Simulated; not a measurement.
Level of theory: DFT PBE, scalar-relativistic, plane waves, PAW. Settings: cutoff 420 eV, Γ-centred meshes spaced at most about 0.3 Å⁻¹, and about 0.25 Å⁻¹ or finer for metals (2π included), Gaussian smearing. No spin polarisation.

Temperature and zero-point effects are left out.

Compare these two cells of Nb2Te5, each relaxed at this level.

A. Space group P-3m1 (No. 164), trigonal, a = 3.595 Å, c = 18.337 Å. Nb is surrounded by 6 Te at 2.81 Å; Te on a site of symmetry 3m is surrounded by 3 Nb at 2.81 Å, 6 Te at 3.60 Å and 3 Te at 3.88 Å; Te on a second site of symmetry 3m is surrounded by 3 Nb at 2.81 Å; Te on a site of symmetry -3m is surrounded by 6 Te at 3.60 Å and 6 Te at 3.88 Å.

B. Space group P-3m1 (No. 164), trigonal, a = 3.625 Å, c = 17.344 Å. Nb has 6 Te at 2.80–2.81 Å; around Te on a site of symmetry 3m lie 3 Nb at 2.81 Å and 10 Te at 3.62–3.88 Å; Te on a second site of symmetry 3m has 3 Nb at 2.80 Å; around Te on a site of symmetry -3m lie 6 Te at 3.62 Å and 6 Te at 3.88 Å.

Question: Which is lower in energy, and by how much?

Answer: A is lower, by 6 meV/atom. A has space group P-3m1 (No. 164), 29.3 Å³/atom and no gap on its mesh; B has space group P-3m1 (No. 164), 28.2 Å³/atom and no gap. Both come from invented guesses. The lowest form computed isn't among them: it has space group P2_1/m (No. 11), 30.8 Å³/atom and lies 64 meV/atom below the best shown.

For metals, differences of a few meV/atom aren't resolved. No dispersion correction is applied, so the spacing and binding between layers, chains or molecules are poorly described (P-3m1 at 29.3 Å³/atom, P-3m1 at 28.2 Å³/atom), and this can change margins and order among such cells. These runs have no spin–orbit coupling, which can matter for Te. Cells relaxed within their symmetry can be saddle points. Some structure types and database cells were kept out of the candidates from the start, so a known form may be missing.
